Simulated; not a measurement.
## YbInPt: settings compared

Launch command:

```bash
dft run input.yaml --threads 1 --pin off --max-ram 2560MiB --backend cpu --events-out ev --progress --plain --runs-dir out
```

input.yaml:

```yaml
crystal:
  lattice:
    - [3.768053, 6.526457, 0.0]
    - [-3.768053, 6.526457, 0.0]
    - [0.0, 0.0, 3.827706]
  atoms:
    - { symbol: In, position: [0.245, 0.755, 0.0] }
    - { symbol: In, position: [0.755, 0.0, 0.0] }
    - { symbol: In, position: [0.0, 0.245, 0.0] }
    - { symbol: Yb, position: [0.585, 0.415, 0.5] }
    - { symbol: Yb, position: [0.415, 0.0, 0.5] }
    - { symbol: Yb, position: [0.0, 0.585, 0.5] }
    - { symbol: Pt, position: [0.3333, 0.3334, 0.0] }
    - { symbol: Pt, position: [0.6667, 0.6666, 0.0] }
    - { symbol: Pt, position: [0.0, 0.0, 0.5] }
  symmetry: { tolerance: 0.0003 }
kpoints:
  mp_grid: { grid: [3, 3, 5], shift: [0, 0, 0] }
magnetization:
  spin_polarized: false
scf:
  occupations: { method: fermi_dirac, width: 0.0249 }
hamiltonian:
  pseudopotentials: { kind: paw }
  xc: r2scan
basis:
  ecutwfc: 500
output:
  forces: true
  stress: true
  eigenvalues: true
  write_density: true
  write_potential: true
  elf: true
  volumetric_format: npy
```

Origin of the cell: a known structure type with other elements, at an estimated volume, so it need not be a known compound.

Output of this run (shortened):

```
Warning: the atoms were moved onto the symmetric positions of the space group found under crystal.symmetry.tolerance 3.0e-4 (fractional; no operation is sought that the atoms, as they stand i […]
Pseudopotentials: kind: paw
Pseudopotential: In, paw, valence charge 13, recommended cutoff 500 eV (meta_gga), In.paw
Pseudopotential: Yb, paw, valence charge 24, recommended cutoff 500 eV (meta_gga), Yb.paw
Pseudopotential: Pt, paw, valence charge 18, recommended cutoff 500 eV (meta_gga), Pt.paw
Functional definition: r2SCAN
  exchange = r2scan_x(k0 = k0, k1 = k1, a1 = a1)
  correlation = r2scan_c
Crystal: 9 atoms, lattice volume = 188.262 Å³
Basis set: ecut = 500 eV, 4759 PW (Γ), exchange–correlation on 240×240×120 points (64 copies of the dense FFT grid, shifted against one another)
Bands: 99, of which v1, the nominal top of the filled ones, is band 83 counted from 1 (82 counted from 0)
[… 12 lines left out …]
Initial density: superposition of atomic densities (neutral atoms: chi_scale 0, normalization atom), corrected by the library's trained network
Functional: x = r2scan, c = r2scan; τ floored in thin density (d = 2e-4 eV/Å³)
SCF iter   1: F=—  HF=-95872.390895 eV  Δρ=3.68e-2  dr2=2.24e0  dr2_τ=9.32e-2  defer=3
SCF iter   2: F=—  HF=-95880.105826 eV  Δρ=2.77e-1  dr2=1.37e2  dr2_τ=2.29e-1  defer=75  recentre
SCF iter   3: F=—  HF=-95872.349374 eV  Δρ=2.30e-2  dr2=8.75e-1  dr2_τ=1.12e-2  defer=50
SCF iter   4: F=—  HF=-95872.208905 eV  Δρ=3.74e-3  dr2=3.89e-2  dr2_τ=1.56e-3  defer=75
SCF iter   5: F=—  HF=-95872.210041 eV  Δρ=1.74e-3  dr2=9.55e-3  dr2_τ=1.73e-4  defer=75
[… 5 lines left out …]
SCF iter  11: F=—  HF=-95872.210946 eV  Δρ=6.69e-5  dr2=8.61e-6  dr2_τ=3.71e-8  defer=75
SCF iter  12: F=—  HF=-95872.210946 eV  Δρ=5.82e-5  dr2=5.63e-6  dr2_τ=2.29e-8  defer=75
SCF iter  13: F=—  HF=-95872.210946 eV  Δρ=1.96e-5  dr2=5.85e-7  dr2_τ=1.46e-8  defer=75
SCF iter  14: F=—  HF=-95872.210946 eV  Δρ=5.02e-6  dr2=4.27e-8  dr2_τ=2.35e-9
SCF iter  15: F=-95872.210946 eV  HF=-95872.210946 eV  Δρ=2.09e-6  dr2=1.10e-8  dr2_τ=3.33e-10
SCF 1 converged in 15 iterations: F = -95872.210946 eV  dr2 = 1.10e-8
SCF converged after 15 iterations
Free energy (F): -95872.210946 eV
Harris-Foulkes:  -95872.210946 eV  (|F-HF|=4.10e-9)
Internal energy: -95872.189938 eV  (E = F + TS)
E sigma→0 (E₀):  -95872.200442 eV
Entropy (-TS):   -0.021008 eV (-2.334 meV/atom)
Fermi energy:    16.105664 eV
--- Per-component energies (eV) ---
  E_band       = -308.349782
  E_kinetic    = 3741.341337
  E_local      = -25157.952987  (includes V_loc(G=0)·N_el)
  E_nonlocal   = 3311.146010
  E_hartree    = 10579.817674
  E_xc         = -1852.880138
  E_vxc        = -2047.441035  (∫ρ·V_xc dr)
  E_paw        = -63066.715239  (= ΣΔE_a)
  E_vpaw       = -1447.585134  (= ΣTr[D̂ρ^β])
  E_aug_tail   = 0.000477  (compensation charges beyond the density's cutoff)
  E_vtau       = 132.517924  (kinetic-family band-sum trace: ∫τ·v_τ [+ j·A + Jᵃ·Aᵃ] dr)
  E_ewald      = -23431.696845
  E_core_change = 4.749773  (= ΣΔE_core)
  E_smearing   = -0.021008  (= −TS)
  Σ components = -95872.210946   (vs F -95872.210946, Δ=0.00e0)
--- Forces (eV/Å), atoms counted from 1 ---
  atom   1  In     1.203515     0.000000     0.000000
[… 3 lines left out …]
  atom   5  Yb    -0.030811    -0.053367     0.000000
  atom   6  Yb    -0.030811     0.053367     0.000000
  atom   7  Pt    -0.000000     0.000000     0.000000
  atom   8  Pt    -0.000000     0.000000     0.000000
  atom   9  Pt     0.000000     0.000000     0.000000
  max |Σ_I F_I| component: 1.08e-16 eV/Å
--- Stress (GPa, compression-positive) ---
        3.014478       0.000000       0.000000
        0.000000       3.014478       0.000000
        0.000000       0.000000       7.123799
  P = ⅓ Tr σ = 4.3843 GPa (43.843 kbar)
```

The same input was run again with these changes:

1. `scf.mixing.algorithm` default → broyden; `scf.mixing.beta` default → 0.7
2. `scf.occupations.width` 0.0249 → default; `scf.occupations.method` fermi_dirac → tetrahedron_uncorrected
3. `hamiltonian.xc` r2scan → revpbe; `scf.convergence.dr2_threshold` default → 1.0e-06
4. `scf.occupations.method` fermi_dirac → cold; `scf.occupations.width` 0.0249 → 0.001

| run | end | SCF iterations | P (GPa) | max force component (eV/Å) | moment (μB) | ΔE(σ→0) (meV/atom) |
| --- | --- | --- | --- | --- | --- | --- |
| base | converged | 15 | 4.38 | 1.204 | – | 0 |
| 1 | converged | 24 | 4.38 | 1.203 | – | 0.00 |
| 2 | converged | 17 | 4.38 | 1.178 | – | 7.72 |
| 3 | converged | 9 | 9.19 | 1.312 | – | – |
| 4 | converged | 19 | 4.39 | 1.175 | – | 0.40 |

Energies are compared only where functional, datasets, charge and starting cell are the same.

Caveats of the base run: f shells without a U or exact exchange are poorly placed; no spin polarisation, so a magnetic state may lie lower; no spin-orbit coupling, though heavy elements are present; the k mesh is coarse if the cell is a metal.

Run 3: forces of this functional can be a tenth off on datasets made under PBE; the SCF threshold is loose for forces.

The base run took 23 s on 1 thread of AMD EPYC 9R45 96-Core Processor (Zen 5), with other jobs on the host, peak memory 1 GiB, from the program's own first density.
